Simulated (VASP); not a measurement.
# Mg2Si in VASP: work function with PBE

Aim: the work function of Mg2Si with PBE.

Everything below comes from runs of VASP 6.6.1. Logs are shortened: lines on timing, memory, paths and dates and some standing lists are left out, and cuts for length are marked.

**1. The structure**

The cell holds a slab with vacuum, 9 atoms: a = 4.497 Å, b = 4.497 Å, c = 23.179 Å, α = 90.00°, β = 90.00°, γ = 120.00°.

The cell was built by a generator and needn't be a form met in nature.

**2. Work function, PBE**

Input file INCAR:

```
SYSTEM = Mg2Si
PREC = Accurate
ENCUT = 520
EDIFF = 1E-6
ISMEAR = 0
SIGMA = 0.03
LREAL = .FALSE.
LASPH = .TRUE.
NELM = 60
ALGO = Fast
ISIF = 2
LWAVE = .FALSE.
LCHARG = .TRUE.
LDIPOL = .TRUE.
IDIPOL = 3
DIPOL = 0.5 0.5 0.500
GGA = PE
LVHAR = .TRUE.
LVACPOTAV = .TRUE.
KPAR = 2
```

Input file KPOINTS:

```
Automatic mesh
0
G
  7 7 1
  0 0 0
```

Input file POSCAR:

```
Mg2Si                                   
1.0
    4.4967607000      0.0000000000      0.0000000000
   -2.2483804000      3.8943090000      0.0000000000
    0.0000000000      0.0000000000     23.1789060600
  Mg              Si            
     6     3
Direct
     0.0000000000000000    0.0000000000000000    0.3103453312081940
     0.3333330000000032    0.6666669999999968    0.3821132082506931
     0.6666669999999968    0.3333330000000032    0.4596969577463145
     0.0000000000000000    0.0000000000000000    0.5403030422536855
     0.3333330000000032    0.6666669999999968    0.6178867917493069
     0.6666669999999968    0.3333330000000032    0.6896546687918059
     0.6666669999999968    0.3333330000000032    0.3388516695310536
     0.3333330000000032    0.6666669999999968    0.5000021700000019
     1.0000000000000000    0.0000000000000000    0.6611483304689464
```

Potentials or basis: VASP PAW PBE potentials, release 64 (Mg, Si).

The run is started by

```bash
$ cat potpaw_PBE.64/Mg/POTCAR potpaw_PBE.64/Si/POTCAR > POTCAR
$ mpirun -np 2 vasp_std > vasp.out
```

OUTCAR:

```text
SYSTEM = Mg2Si
   PREC = Accurate
   ENCUT = 520
   EDIFF = 1E-6
   ISMEAR = 0
   LREAL = .FALSE.
   LASPH = .TRUE.
   NELM = 60
   ISIF = 2
   GGA = PE

 ion  position               nearest neighbor table
   1  0.000  0.000  0.310-   7 2.68   7 2.68   7 2.68   2 3.08   2 3.08   2 3.08
   2  0.333  0.667  0.382-   8 2.73   7 2.78   7 2.78   7 2.78   1 3.08   1 3.08   1 3.08   3 3.16
                             3 3.16   3 3.16
   3  0.667  0.333  0.460-   8 2.76   8 2.76   8 2.76   7 2.80   2 3.16   2 3.16   2 3.16   4 3.20
                             4 3.20   4 3.20
   4  0.000  0.000  0.540-   8 2.76   8 2.76   8 2.76   9 2.80   5 3.16   5 3.16   5 3.16   3 3.20
                             3 3.20   3 3.20
   5  0.333  0.667  0.618-   8 2.73   9 2.78   9 2.78   9 2.78   6 3.08   6 3.08   6 3.08   4 3.16
                             4 3.16   4 3.16
   6  0.667  0.333  0.690-   9 2.68   9 2.68   9 2.68   5 3.08   5 3.08   5 3.08
   7  0.667  0.333  0.339-   1 2.68   1 2.68   1 2.68   2 2.78   2 2.78   2 2.78   3 2.80
   8  0.333  0.667  0.500-   5 2.73   2 2.73   4 2.76   4 2.76   4 2.76   3 2.76   3 2.76   3 2.76

   9  0.000  0.000  0.661-   6 2.68   6 2.68   6 2.68   5 2.78   5 2.78   5 2.78   4 2.80

  LATTYP: Found a hexagonal cell.
 ALAT       =     4.4967607000
 C/A-ratio  =     5.1545785080

  Lattice vectors:

 A1 = (   4.4967607000,   0.0000000000,   0.0000000000)
 A2 = (  -2.2483804000,   3.8943090000,   0.0000000000)
 A3 = (   0.0000000000,   0.0000000000,  23.1789060600)

Analysis of symmetry for initial positions (statically):
=====================================================================
 Subroutine PRICEL returns:
 Original cell was already a primitive cell.

 Routine SETGRP: Setting up the symmetry group for a
 hexagonal supercell.

 Subroutine GETGRP returns: Found 12 space group operations
 (whereof  6 operations were pure point group operations)
 out of a pool of 24 trial point group operations.

The static configuration has the point symmetry C_3v.
 The point group associated with its full space group is D_3d.

Analysis of symmetry for dynamics (positions and initial velocities):
=====================================================================
 Subroutine PRICEL returns:
 Original cell was already a primitive cell.

 Routine SETGRP: Setting up the symmetry group for a
 hexagonal supercell.

 Subroutine GETGRP returns: Found 12 space group operations
 (whereof  6 operations were pure point group operations)
 out of a pool of 24 trial point group operations.

The dynamic configuration has the point symmetry C_3v.
 The point group associated with its full space group is D_3d.

 Subroutine INISYM returns: Found 12 space group operations
 (whereof  6 operations are pure point group operations),
[... 112 lines left out ...]
     AMIX     =   0.40;   BMIX     =  1.00
     AMIX_MAG =   1.60;   BMIX_MAG =  1.00
  volume/ion in A,a.u.               =      45.10       304.35
  Fermi-wavevector in a.u.,A,eV,Ry     =   0.637780  1.205229  5.534350  0.406763
  Thomas-Fermi vector in A             =   1.702901
   LORBIT       =      0    0 simple, 1 ext, 2 COOP (PROOUT), +10 PAW based schemes
   GGA     = PE    functional components
   LHFCALC =     F    Hartree Fock is set to
   AEXX    =    0.0000 exact exchange contribution
   IVDW    =     0    specifies the selected vdW correction
   LEPSILON=     F    determine dielectric tensor
   LRPA    =     F    only Hartree local field effects (RPA)
 non-spin polarized calculation
 RMM-DIIS sequential band-by-band and
 Gauss-broadening in eV      SIGMA  =   0.03
  energy-cutoff  :      520.00
  volume of cell :      405.90
 maximum number of plane-waves:     11025
 NGX is ok and might be reduce to    36
   NGX = 17   NGY = 17   NGZ = 87

 number of electron      23.9999999 magnetization

 dipolmoment           0.000000      0.000000     -0.000213 electrons x Angstroem

 Free energy of the ion-electron system (eV)
  ---------------------------------------------------
  ext. energy  EPLUGINS =         0.00000000
  ---------------------------------------------------
  free energy    TOTEN  =       -25.43123844 eV

  energy without entropy =      -25.43123844  energy(sigma->0) =      -25.43123844

 E-fermi :   0.0755     XC(G=0):  -4.8214

 val. band max:       -0.0792877007   @ k =   0.0000   0.0000   0.0000
 cond. band min:       0.5329803492   @ k =   0.4286   0.0000   0.0000
 fundamental gap:      0.6122680499
 Fermi energy:         0.0754928087

 k-point     1 :       0.0000    0.0000    0.0000
  band No.  band energies     occupation
      1      -8.8612      2.00000
      2      -8.4000      2.00000
      3      -7.8485      2.00000
      4      -4.0226      2.00000
      5      -2.5174      2.00000
      6      -1.0330      2.00000
[... 137 lines left out ...]
      4      -4.0196      2.00000
      5      -3.8828      2.00000
      6      -3.6589      2.00000
[... 9 lines left out ...]
     16       2.3743      0.00000
     17       3.3603      0.00000

------------------------ aborting loop because EDIFF is reached ----------------------------------------

  FORCE on cell =-STRESS in cart. coord.  units (eV):
  Direction    XX          YY          ZZ          XY          YZ          ZX
  --------------------------------------------------------------------------------------
  -------------------------------------------------------------------------------------
  Total       -1.0523262     -1.0523262     -0.0240239      0.0000000      0.0000000     -0.0000000
  in kB       -4.1537262     -4.1537262     -0.0948266      0.0000001      0.0000000     -0.0000000
  external PRESSURE =      -2.8007597 kB  Pullay stress =       0.0000000 kB

 VOLUME and BASIS-vectors are now :
 -----------------------------------------------------------------------------
  energy-cutoff  :      520.00
  volume of cell :      405.90
      direct lattice vectors                 reciprocal lattice vectors
     4.496760700  0.000000000  0.000000000     0.222382303  0.128392485  0.000000000
    -2.248380400  3.894309000  0.000000000     0.000000000  0.256784965  0.000000000
     0.000000000  0.000000000 23.178906060     0.000000000  0.000000000  0.043142675

 POSITION                                       TOTAL-FORCE (eV/Angst)
 -----------------------------------------------------------------------------------
      0.00000      0.00000      7.19347         0.000000      0.000000     -0.002019
     -0.00000      2.59621      8.85697        -0.000000     -0.000000      0.000151
      2.24838      1.29810     10.65527         0.000000      0.000000     -0.004513
      0.00000      0.00000     12.52363        -0.000000      0.000000      0.004513
     -0.00000      2.59621     14.32194         0.000000      0.000000     -0.000151
      2.24838      1.29810     15.98544         0.000000     -0.000000      0.002019
      2.24838      1.29810      7.85421         0.000000     -0.000000      0.004804
     -0.00000      2.59621     11.58950        -0.000000      0.000000      0.000000
      0.00000      0.00000     15.32470        -0.000000      0.000000     -0.004804
 -----------------------------------------------------------------------------------
    total drift:                                0.000028     -0.000016     -0.008136

  FREE ENERGIE OF THE ION-ELECTRON SYSTEM (eV)
  ---------------------------------------------------
  free  energy   TOTEN  =       -25.4312384411 eV

  energy  without entropy=      -25.4312384411  energy(sigma->0) =      -25.43123844

 vacuum level on the upper side and lower side of the slab         3.267         3.269
```

It took 58 s on 2 MPI ranks of Intel Xeon Platinum 8559C (Emerald Rapids), shared host; peak memory 0.51 GiB.

Results:

```
Free energy                            : -25.4312 eV
Largest force                          : 0.005 eV/Å
Band gap on the k mesh                 : 0.61 eV, indirect (least direct gap 1.32 eV)
Ionisation potential of the upper face : 3.35 eV
```

Forces in eV/Å, atoms in the order of the input:
```
Mg   0.000  0.000 -0.002
Mg   0.000  0.000  0.000
Mg   0.000  0.000 -0.005
Mg   0.000  0.000  0.005
Mg   0.000  0.000  0.000
Mg   0.000  0.000  0.002
Si   0.000  0.000  0.005
Si   0.000  0.000  0.000
Si   0.000  0.000 -0.005
```
